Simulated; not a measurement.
# Pressure against volume in SiO2

The structure comes from a generated guess, relaxed at this level; another structure or a mixture of phases may lie lower.

All numbers below come from DFT PBE+D3(BJ), scalar-relativistic, plane waves, PAW. Plane waves to 420 eV, a 10×10×6 mesh through Γ for the 3-atom cell and 0.02 eV Gaussian smearing; no spin polarisation.

```
Si O
1.0
     2.32721   -1.34376    0.00000
     2.32721    1.34376    0.00000
    -1.53467    0.00000    4.57545
Si O
1 2
Direct
  0.00000 0.00000 0.00000
  0.73261 0.73261 0.19996
  0.26739 0.26739 0.80004
```

The cell was set to several volumes, with shape and atoms relaxed at each where symmetry leaves them free. Pressure is positive in compression, and energies count from the lowest row.

```tsv
row	V (Å³/atom)	P (GPa)	ΔE (meV/atom)	gap on mesh (eV)
1	8.394	11.15	30.7	6.43
2	8.680	?	?	?
3	8.967	3.67	5.7	6.23
4	9.253	1.48	1.2	6.18
5	9.539	0.00	0.0	6.16
6	9.825	-0.95	0.9	6.16
7	10.111	-1.50	3.1	6.17
8	10.493	-1.82	7.1	6.20
```

Question: Find B = −V·ΔP/ΔV from rows 4 and 6 and from rows 1 and 3, and from the two its slope B′ and its value B0 at zero pressure.

Answer: Rows 4 and 6 give −(9.253 + 9.825)/2 × (-0.95 − (1.48))/(9.825 − 9.253) = 40.5 GPa at a mean pressure of 0.27 GPa. Rows 1 and 3 give −(8.394 + 8.967)/2 × (3.67 − (11.15))/(8.967 − 8.394) = 113.3 GPa at a mean pressure of 7.41 GPa. So B′ = (113.3 − 40.5)/(7.41 − (0.27)) = 10.20 and B0 = 40.5 − 10.20 × (0.27) = 37.7 GPa. A third-order Birch–Murnaghan fit to all the energies gives B0 = 40.2 GPa and B′ = 14.0.

Question: Estimate the pressure and energy of row 2.

Answer: From row 5, V0 = 9.539 × (1 + (0.00)/37.7) = 9.539 Å³/atom. Murnaghan's form P = (B0/B′)·[(V0/V)^B′ − 1] gives (37.7/10.20) × [(9.539/8.680)^10.20 − 1] = 5.98 GPa; the computed pressure is 6.80 GPa, so the estimate is off by -0.82 GPa. The work of compression from row 3, with the mean of the two pressures, gives ΔE = 5.7 + (5.98 + 3.67)/2 × (8.967 − 8.680)/160.2 × 1000 = 14.3 meV/atom (1 eV/Å³ = 160.2 GPa); the computed value is 14.9 meV/atom.

Question: Fit the gap against pressure through the other rows and estimate it at the computed pressure of row 2.

Answer: Over the 7 rows the mean pressure is 1.7186 GPa and the mean gap is 6.219 eV. The sums of products of deviations are S_xx = 125.8 and S_xy = 2.505, so the slope is 2.505/125.8 = 0.01991 (r = 0.94, rms misfit 0.03 eV). At 6.80 GPa the line gives 6.219 + (0.01991) × (6.80 − 1.7186) = 6.32 eV. The computed value is 6.32 eV, so the line is off by 0.00 eV, no more than the largest miss among the fitted rows (0.05 eV). The rows follow a line poorly: the gap bends, or the lowest transition changes along the series.

Kohn–Sham gaps at this level usually fall short of measured ones. All volumes keep the k mesh of the relaxed cell. This cell was reached by moving the atoms of another relaxed cell at random and relaxing again, last within the group found; it had no such test of its own.

Wall times with 3 atoms in the input, where recorded: PBE+D3(BJ) fixed-volume relaxation (7 runs), 23 to 56 s each; PBE+D3(BJ) cell relaxation, 72 s. They ran on one thread of AMD EPYC 7R43 (Zen 3). Launch command: `dft run input.yaml --threads 1 --pin off --max-ram 2560MiB --backend cpu --events-out ev --progress --plain --runs-dir out`. Each time covers all that its run computed. The hosts were shared with other jobs. The program was a development build.
